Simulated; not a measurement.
**GaB2Sb3 (ordering on zincblende): the band gap by level of theory**

All numbers come from a plane-wave code. (Calculated; non-magnetic; the phase may be known or hypothetical.)

The cell is an ordered 6-atom cell of GaB2Sb3 on the zincblende lattice (P3m1); cell and atoms were relaxed with r2SCAN. It is trigonal, P3m1 (No. 156); a = 3.906 Å, c = 9.726 Å in the conventional setting, 21.42 Å³ an atom. Around B lie 4 Sb at 2.28–2.36 Å; around B lie 4 Sb at 2.28–2.37 Å; around Ga lie 4 Sb at 2.51–2.62 Å; around Sb lie 4 B at 2.28–2.36 Å; around Sb lie 3 B at 2.37 Å and 1 Ga at 2.62 Å; around Sb lie 1 B at 2.28 Å and 3 Ga at 2.51 Å.

Relaxed lattice by functional, symmetry kept:

| functional | k mesh | a (Å) | c (Å) | volume (Å³/atom) |
| --- | --- | --- | --- | --- |
| PBE | 12×12×4 | 3.926 | 9.818 | 21.84 |
| r2SCAN | 12×12×2 | 3.906 | 9.726 | 21.42 |

On this one geometry the levels give:
```csv
level,k mesh,gap (eV),kind,edges,least direct gap (eV),rough cost
PBE,12×12×4,none (overlap 0.12),–,–,–,60 core-seconds
PBE+SOC,12×12×4,none (overlap 0.08),–,–,–,6 core-minutes
r2SCAN,12×12×4,0.01,indirect,Γ → M,0.08,110 core-seconds
HSE06,6×6×2,0.32,indirect,Γ → M,0.49,8 core-minutes
```
All runs use a smearing of 0.02 eV.
Wave cutoffs: 420 eV, 500 eV (r2SCAN). Gaps under 0.1 eV (r2SCAN) can't be told from a closed one: the bands may be in normal order or already inverted, which a gap's size doesn't show.
Costs come from shared machines and give only the order; PBE's includes the band path. The runs had 4 threads of Arm Neoverse V1 (shared host).

With HSE06 the valence top lies at Γ and the conduction bottom at M, 0.32 eV higher; the smallest vertical gap, at Γ, is 0.49 eV. PBE+SOC gives no gap: the lowest nominally empty band dips 0.08 eV below the top of the last filled one (its bottom at M, the top at Γ), so the cell is a metal or semimetal at this level.

The levels disagree on the kind of gap: indirect with r2SCAN, HSE06; no gap with PBE, PBE+SOC.

Only the levels marked +SOC include spin-orbit coupling.

The meshes of the hybrids are coarse, so their gaps aren't converged to the digits shown.
